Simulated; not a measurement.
The calculation used DFT PBE, scalar-relativistic, plane waves, PAW, and for the lanthanide a 4f-in-core norm-conserving potential. Cutoff 660 eV, Γ-centred meshes of about 0.25 Å⁻¹ or finer for metals and 0.3 Å⁻¹ for insulators (2π included), Gaussian smearing. No spin polarisation.

All energies are static (0 K, no zero-point motion).

Two forms of LiPr3N2 were relaxed alike.

A.

```
Li Pr N
1.0
     3.66474    0.00000    0.00000
    -1.83237    3.17376    0.00000
     0.00000    0.00000   12.09746
Li Pr N
1 3 2
Direct
  0.00000 0.00000 0.00000
  0.33333 0.66667 0.26243
  0.66667 0.33333 0.73757
  0.00000 0.00000 0.50000
  0.33333 0.66667 0.63296
  0.66667 0.33333 0.36704
```

B.

```
Li Pr N
1.0
     3.88691    0.00000    0.00000
    -1.94345    3.36616    0.00000
     0.00000    0.00000   12.29011
Li Pr N
1 3 2
Direct
  0.33333 0.66667 0.70226
  0.00000 0.00000 0.23841
  0.66667 0.33333 0.49221
  0.33333 0.66667 0.97345
  0.00000 0.00000 0.03740
  0.66667 0.33333 0.30626
```

Task: Which would you expect to be lower, and how large is the difference?

Result: A is lower, by 144 meV/atom. A has space group P-3m1 (No. 164), 23.5 Å³/atom and no gap on its mesh; B has space group P3m1 (No. 156), 26.8 Å³/atom and no gap. Counting N atoms around Li and Pr (those within 1.25 times the shortest such distance or 1.15 times the sum of covalent radii, 1.27 where that leaves under three; a plus sign parts nearer from farther groups; the shortest distance is added where it exceeds 1.18 times the sum of covalent radii; a slash parts the counts of unlike sites), A has Li 6+6 from 4.9 Å, Pr 3/6 and B has Li 3+3 from 4.7 Å, Pr 1/3/4. The denser one is the lower, and pressure would at first widen the difference. In A, around Li lie 6 Li at 3.66 Å and 6 Pr at 3.82 Å; Pr on a site of symmetry 3m has 3 N at 2.47 Å, 9 Pr at 3.57–3.66 Å and 3 Li at 3.82 Å; N has 3 Pr at 2.47 Å and 3 Pr at 2.66 Å; 1 more site not described. In B, around Li lie 4 Pr at 3.33–3.42 Å and 6 Li at 3.89 Å; Pr on its first site has 4 N at 2.39–2.47 Å and 12 Pr at 3.84–3.95 Å; around N on its first site lie 4 Pr at 2.38–2.47 Å; 3 more sites not described. Both come from trial cells of a structure search.

With atoms moved at random, A came back. B had no clear such test and can be a saddle point.

The lanthanide is trivalent by construction, without f bands, f moments or other valences.

Wall time of the runs, where recorded: PBE cell relaxation (2 runs, 6 atoms), 5.4 to 8 min each on one thread; PBE phonon run, 22 min on 3 threads. They ran on Intel Xeon Platinum 8175M (Skylake/Cascade Lake). Launch command of the longest: `dft run input.yaml --threads 3 --pin off --max-ram 8448MiB --backend cpu --events-out ev --progress --plain --runs-dir out`. This isn't a like-for-like benchmark. The hosts were shared with other jobs. The program was a development build.
